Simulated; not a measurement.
All numbers below come from DFT PBE, scalar-relativistic, plane waves, PAW. All cells share a 420 eV cutoff and Γ-centred k meshes spaced at most about 0.3 Å⁻¹ (2π included). No spin polarisation.

These are static total energies at zero pressure.

Two forms of ScGaC₆N₆ were relaxed alike.

1.

```
Sc Ga C N
1.0
     0.00000    5.50647    5.50647
     5.50647    0.00000    5.50647
     5.50647    5.50647    0.00000
Sc Ga C N
1 1 6 6
Direct
  0.50000 0.50000 0.50000
  0.00000 0.00000 0.00000
  0.80554 0.19446 0.19446
  0.19446 0.80554 0.19446
  0.19446 0.19446 0.80554
  0.19446 0.80554 0.80554
  0.80554 0.19446 0.80554
  0.80554 0.80554 0.19446
  0.69969 0.30031 0.30031
  0.30031 0.69969 0.30031
  0.30031 0.30031 0.69969
  0.30031 0.69969 0.69969
  0.69969 0.30031 0.69969
  0.69969 0.69969 0.30031
```

2.

```
Sc Ga C N
1.0
     0.00000    5.53128    5.53128
     5.53128    0.00000    5.53128
     5.53128    5.53128    0.00000
Sc Ga C N
1 1 6 6
Direct
  0.00000 0.00000 0.00000
  0.50000 0.50000 0.50000
  0.78957 0.21043 0.21043
  0.21043 0.78957 0.21043
  0.21043 0.21043 0.78957
  0.21043 0.78957 0.78957
  0.78957 0.21043 0.78957
  0.78957 0.78957 0.21043
  0.68433 0.31567 0.31567
  0.31567 0.68433 0.31567
  0.31567 0.31567 0.68433
  0.31567 0.68433 0.68433
  0.68433 0.31567 0.68433
  0.68433 0.68433 0.31567
```

**Question.** Which placement of the atoms is lower in energy, and by how much?

**Answer.** Cell 1 is lower, by 81 meV/atom. The two share one framework of sites and differ in which element sits where. Cell 1 has space group Fm-3m (No. 225), 23.9 Å³/atom and a gap of 3.71 eV on its mesh; cell 2 has space group Fm-3m (No. 225), 24.2 Å³/atom and a gap of 4.04 eV. The shortest distance is 1.17 Å (C–N) in cell 1 and 1.16 Å (C–N) in cell 2. Even the lower one lies +0.10 eV/atom against the reference forms of the elements (uncorrected), a margin that errors in the energy of the gaseous reference can exceed. In cell 1, around Sc lie 6 N at 2.20 Å; Ga has 6 C at 2.14 Å; C is surrounded by 1 N at 1.17 Å and 1 Ga at 2.14 Å; N has 1 C at 1.17 Å and 1 Sc at 2.20 Å. In cell 2, Sc has 6 C at 2.33 Å; Ga is surrounded by 6 N at 2.04 Å; C is surrounded by 1 N at 1.16 Å and 1 Sc at 2.33 Å; around N lie 1 C at 1.16 Å and 1 Ga at 2.04 Å. Both come from invented guesses. Shaken at random and relaxed again, cell 1 came back. Shaken at random and relaxed again, cell 2 came back.

Kohn–Sham gaps at this level usually fall short of measured ones.
